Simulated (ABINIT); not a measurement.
Crystal: Al2P.

```
Al P
1.0
     2.52104   -1.69577    0.00000
     2.52104    1.69577    0.00000
    -0.48326    0.00000    5.01887
Al P
2 1
Direct
  0.75000 0.75000 0.75000
  0.25000 0.25000 0.25000
  0.50000 0.50000 0.00000
```

The cell was built by a generator and needn't be a form met in nature.

Program: ABINIT 10.8.3 (patched build). Alike in all runs: no spin polarisation; cell as given; smearing fermi-dirac 0.05 eV. Hardware: 1 thread of Arm Neoverse V2, on a shared host.

Q: Order these runs on this cell by their wall time, lowest first.
A. task single point; level PBEsol; potentials or basis PseudoDojo NC SR PBEsol v0.4.1 standard; k mesh 7 × 7 × 4; cutoff (eV) 599
B. task single point; level PBE; potentials or basis SPMS NC PBE v1.0; k mesh 7 × 7 × 4; cutoff (eV) 381
C. task optical spectrum; level PBE; potentials or basis SPMS NC PBE v1.0; k mesh 10 × 10 × 8; cutoff (eV) 381; model dielectric constant (diemac) 50; bands in the sums 14; broadening (eV) 0.05; scissor shift (eV) 0; tensor components 11 × 22 × 33; other keys diemac = 50
D. task optical spectrum; level PBEsol; potentials or basis PseudoDojo NC SR PBEsol v0.4.1 standard; k mesh 10 × 10 × 8; cutoff (eV) 599; bands in the sums 14; broadening (eV) 0.05; scissor shift (eV) 0; tensor components 11 × 22 × 33

A: B (8.4 s), A (19 s), C (85 s), D (190 s).

Caveats: the intraband (Drude) term is left out (some runs); spectra need much finer meshes, so this one isn't converged (some runs); independent-particle spectra lack excitons (some runs).
